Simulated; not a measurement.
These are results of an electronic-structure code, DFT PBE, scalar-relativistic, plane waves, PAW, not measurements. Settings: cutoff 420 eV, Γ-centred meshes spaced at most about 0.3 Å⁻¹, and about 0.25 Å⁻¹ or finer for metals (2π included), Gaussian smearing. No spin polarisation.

Temperature and zero-point effects are left out.

Task: Order these relaxed structures of In₃GeO₂ by energy, lowest first, with the energy over the lowest of them.
A. Space group P4mm (No. 99), tetragonal, a = 4.326 Å, c = 9.908 Å. In on a site of symmetry 2mm has 2 O at 2.41 Å, 4 In at 3.06 Å and 2 Ge at 3.10 Å; In on a site of symmetry 4mm has 1 O at 2.24 Å and 1 O at 2.66 Å; around Ge lie 1 O at 1.72 Å and 4 In at 3.10 Å; O on its first site is surrounded by 1 Ge at 1.72 Å and 1 In at 2.24 Å; 1 more site not described.
B. Space group Cmmm (No. 65), orthorhombic, a = 5.693 Å, b = 14.132 Å, c = 3.097 Å. Around In on a site of symmetry m2m lie 4 O at 2.25 Å and 1 Ge at 2.73 Å; In on a site of symmetry mmm is surrounded by 2 In at 3.10 Å and 4 Ge at 3.24 Å; around Ge lie 2 In at 2.73 Å, 2 Ge at 3.10 Å and 4 In at 3.24 Å; around O lie 4 In at 2.25 Å.

Result: B (0 meV/atom), A (249 meV/atom). Both come from invented guesses.

In Cmmm, P4mm an odd number of electrons in the primitive cell allows no gap without spin; a larger cell or a magnetic state could open one. Cells relaxed within their symmetry can be saddle points. Some structure types and database cells were kept out of the candidates from the start, so a known form may be missing.
